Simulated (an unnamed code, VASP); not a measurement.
Two plane-wave programs on AlP

Contents of INCAR:

```
PREC = Accurate
ENCUT = 600
EDIFF = 1E-6
ISMEAR = 0
SIGMA = 0.1
LREAL = False
LASPH = True
NELM = 100
ALGO = Normal
ISIF = 3
LWAVE = False
LCHARG = False
GGA = PE
IBRION = 2
NSW = 100
EDIFFG = -0.01
```

File KPOINTS:

```
Automatic mesh
0
Gamma
  18 18 18
```

POSCAR

```
AlP
1.0
    3.1090393031      0.0000000000      0.0000000000
    0.0000000000      3.1090393031      0.0000000000
    0.0000000000      0.0000000000      3.1090393031
Al P
1 1
Direct
    0.0000000000      0.0000000000      0.0000000000
    0.5000000000      0.5000000000      0.5000000000
```

Input for the unnamed code:

```yaml
crystal:
  lattice:
    - [3.1090393031, 0.0, 0.0]
    - [0.0, 3.1090393031, 0.0]
    - [0.0, 0.0, 3.1090393031]
  atoms:
    - { symbol: Al, position: [0.0, 0.0, 0.0] }
    - { symbol: P, position: [0.5, 0.5, 0.5] }
basis:
  ecutwfc: 420
kpoints:
  mp_grid: { grid: [18, 18, 18] }
hamiltonian:
  xc: pbe
scf:
  occupations: { method: gaussian, width: 0.1 }
output:
  forces: true
  stress: true
  eigenvalues: true
  write_density: true
  write_potential: true
  elf: true
  volumetric_format: npy
relax:
  adjacent_minimum: "off"
  f_tol: 0.01
  max_steps: 80
  cell: { stress_tol: 0.05 }
```

Alike in both runs: task relaxation of cell and atoms; functional PBE; k mesh 18 × 18 × 18; occupations gaussian, width 0.1 eV; no spin polarisation.

|  | VASP | unnamed code |
| --- | --- | --- |
| version | VASP 6.6.1 | unnamed code |
| potentials or method | VASP PAW PBE potentials, release 64 (Al, P) | scalar-relativistic, plane waves, PAW |
| plane-wave cutoff (eV) | 600 | 420 |
| valence electrons in the cell | 8 | 8 |

|  | VASP | unnamed code | unnamed code less VASP |
| --- | --- | --- | --- |
| gap on the k mesh at the Fermi level, each at its own relaxed structure (eV) | none | none | - |
| relaxed volume (Å³/atom) | 15.16 | 15.17 | +0.015 |
| relaxed cell length with the largest relative difference (Å) | 3.118 | 3.119 | +0.0010 |

A gap of «none» marks a metal or a gap that the smearing closes.

Run times:

|  | unnamed code | VASP |
| --- | --- | --- |
| wall time | 17 s | not given |
| run on | 1 thread | 1 core |
| processor | Arm Neoverse V1 | AMD EPYC 7R13 (Zen 3) |
| launch command | `dft run input.yaml --threads 1 --pin off --max-ram 2048MiB --backend cpu --events-out ev --progress --plain --runs-dir out` | `mpirun -np 1 vasp_std > vasp.out` |

Each time is that of a single run on a shared host, so it is rough. The unnamed code's time covers its whole relaxation, of 4 steps. The unnamed code was a development build. These times show the scale of the cost.
